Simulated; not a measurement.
Level of theory: DFT PBE, scalar-relativistic, plane waves, PAW. Settings: cutoff 420 eV, Γ-centred meshes spaced at most about 0.3 Å⁻¹, and about 0.25 Å⁻¹ or finer for metals (2π included), Gaussian smearing. No spin polarisation.

These are static total energies at zero pressure.

Two forms of Rb2In were relaxed alike.

A.

```
CELL_PARAMETERS angstrom
0.00000 4.57662 4.57662
4.57662 0.00000 4.57662
4.57662 4.57662 0.00000
ATOMIC_POSITIONS crystal
Rb 0.25000 0.25000 0.25000
Rb 0.75000 0.75000 0.75000
In 0.00000 0.00000 0.00000
```

B.

```
CELL_PARAMETERS angstrom
6.72309 0.00000 0.00000
-3.36154 5.82237 0.00000
0.00000 0.00000 3.80185
ATOMIC_POSITIONS crystal
Rb 0.33333 0.66667 0.50000
Rb 0.66667 0.33333 0.50000
In 0.00000 0.00000 0.00000
```

**Question.** Which form is favoured at zero pressure, and by what margin per atom?

**Answer.** B is lower, by 20 meV/atom. A has the fluorite type, space group Fm-3m (No. 225), 63.9 Å³/atom and no gap on its mesh; B has space group P6/mmm (No. 191), 49.6 Å³/atom and no gap. Counting all near atoms (those within 1.25 times the shortest distance at each site; a plus sign parts nearer from farther groups), A has Rb 4+6, In 8 and B has Rb 5+6, In 2+12. The denser one is the lower, and pressure would at first widen the difference. Even the lower one lies +0.13 eV/atom against the reference forms of the elements (uncorrected), so neither is stable at this level. Both come from invented guesses.

The k mesh leaves some 4 meV/atom of noise in the energy of each metallic cell. Cells relaxed within their symmetry can be saddle points.
